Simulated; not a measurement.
# BaS: a single-point run

The task is a single-point run on BaS. The structure is shown as the input types it. The cell is built on a prototype (h-MgO type) and needn't be the phase found in nature.

Method: density functional or hybrid calculation with the settings of its input, plane waves (as first typed).

2 further runs of the same task are left out: 1 for a known fault of the program, 1 that didn't finish.

## (1) The starting structure

Symmetry: P6_3/mmc, No. 194, hexagonal system. The conventional cell has a = 5.384 Å, b = 5.384 Å, c = 6.382 Å, α = 90.00°, β = 90.00°, γ = 120.00°. Ba (site symmetry -6m2) has 5 S at 3.11 to 3.19 Å as nearest neighbours. Around S (site symmetry -6m2) lie 5 Ba at 3.11 to 3.19 Å.

Structure file:

```cif
data_structure
_symmetry_space_group_name_H-M 'P 1'
_symmetry_Int_Tables_number 1
_cell_length_a 5.3844
_cell_length_b 5.3844
_cell_length_c 6.3817
_cell_angle_alpha 90.000
_cell_angle_beta 90.000
_cell_angle_gamma 120.000
_cell_volume 160.23
loop_
_atom_site_label
_atom_site_type_symbol
_atom_site_fract_x
_atom_site_fract_y
_atom_site_fract_z
_atom_site_occupancy
Ba1 Ba 0.33333 0.66667 0.25000 1
Ba2 Ba 0.66667 0.33333 0.75000 1
S1 S 0.66667 0.33333 0.25000 1
S2 S 0.33333 0.66667 0.75000 1
```

## (2) The calculation

input.yaml

```yaml
crystal:
  lattice:
    - [5.3844481182, 0.0, 0.0]
    - [-2.6922240591, 4.6630688557, 0.0]
    - [0.0, 0.0, 6.3816974491]
  atoms:
    - { symbol: Ba, position: [0.3333333333, 0.6666666667, 0.25] }
    - { symbol: Ba, position: [0.6666666667, 0.3333333333, 0.75] }
    - { symbol: S, position: [0.6666666667, 0.3333333333, 0.25] }
    - { symbol: S, position: [0.3333333333, 0.6666666667, 0.75] }
kpoints:
  mp_grid: { grid: [1, 1, 1] }
hamiltonian:
  xc: pbesol
scf:
  occupations: { method: fixed }
  n_extra_bands: 5
output:
  forces: true
  stress: true
  eigenvalues: true
```

Started as:

```console
$ dft run input.yaml --threads 4 --pin off --max-ram 3686MiB --backend cpu --events-out ev --progress --plain --runs-dir out
```

What happens when this is run?

This run ends as converged. Convergence says nothing about whether the input makes sense.

The suspect setting: kpoints.mp_grid.grid is [1, 1, 1]. One k-point can't sample the Brillouin zone of so small a cell.

The test: set kpoints.mp_grid.grid to [6, 6, 4].

Of two timed runs behind this (inputs of 4 atoms), the shorter took 1.2 s of wall time and the longer 2.9 s, on 4 threads (processor not recorded). Among them: PBEsol single point, 2.9 s. The program was a development build.
